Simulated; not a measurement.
MgCl₂ (CdI2 type) under strain

MgCl₂ (CdI2 type), relaxed with r2SCAN+rVV10 in a PAW code. Space group P-3m1 (No. 164), trigonal; conventional cell a = 3.622 Å, c = 5.829 Å, 22.08 Å³ an atom. Mg has 6 Cl at 2.50 Å; Cl has 3 Mg at 2.50 Å.

The axes x, y and z are those of this cell:
```xyz
3
Lattice="3.6223 0.0000 0.0000 -1.8112 3.1370 0.0000 0.0000 0.0000 5.8291" Properties=species:S:1:pos:R:3 pbc="T T T"
Mg    0.0000    0.0000    0.0000
Cl    0.0000    2.0913    1.3684
Cl    1.8112    1.0457    4.4608
```

Unstrained: The PBE gap is direct at Γ: 5.554 eV. r2SCAN gives a direct gap of 6.408 eV at Γ. HSE06 gives a direct gap of 6.951 eV at Γ. Meshes: PBE 12×12×4, r2SCAN 12×12×4, HSE06 6×6×4. Strains are changes of length per length, and xy shears are angles. After each strain the atoms were relaxed again with r2SCAN+rVV10 within the symmetry that the strain leaves, so tilts or polar shifts that break it weren't tested; points keep the names that they have in the unstrained zone. The calculation is spin-unpolarised, and the structure need not be a phase that has been made.

Changes of the least gap in eV (an overlap counts as a negative gap):

| strain | volume change (%) | space group | PBE | r2SCAN | HSE06 |
| --- | --- | --- | --- | --- | --- |
| epitaxial -3.12 % in the xy plane, free normal strain +1.86 % | -4.4 | P-3m1 | +0.453 | +0.481 | +0.466 |
| xy shear, engineering strain (angle) -0.58 % | 0.0 | P-1 | -0.001 | 0.000 | -0.001 |
| uniaxial -4.98 % along z | -5.0 | P-3m1 | -0.146 | -0.143 | -0.148 |

Epitaxial -3.12 % in the xy plane, free normal strain +1.86 %. HSE06: the gap goes from 6.951 to 7.417 eV (+0.466 eV). Stress change with PBE, compression positive: xx +3.27, yy +3.27, zz +0.26 GPa.

Xy shear, engineering strain (angle) -0.58 %. HSE06: the gap goes from 6.951 to 6.950 eV (-0.001 eV). Stress change with PBE, compression positive: xx 0.00, yy 0.00, zz 0.00, xy +0.16, xz -0.03 GPa.

Uniaxial -4.98 % along z, other directions held. HSE06: the gap goes from 6.951 to 6.803 eV (-0.148 eV). Stress change with PBE, compression positive: xx +0.76, yy +0.76, zz +1.91 GPa.

The meshes of the hybrids are coarse, so their gaps aren't converged to the digits shown.

Wall times with 3 atoms in the input: PBE single point (4 runs), 1.2 to 4.4 s each; r2SCAN single point (4 runs), 3 to 11 s each; HSE06 single point (4 runs), 22 to 44 s each. They ran on 2 to 4 threads of Arm Neoverse V1 (where recorded). Launch command of the longest: `dft run input.yaml --threads 4 --pin off --max-ram 3686MiB --backend cpu --events-out ev --progress --plain --runs-dir out`. The times give a sense of scale, and aren't a controlled comparison. Some hosts were shared, so the times are rough. The program was a development build.
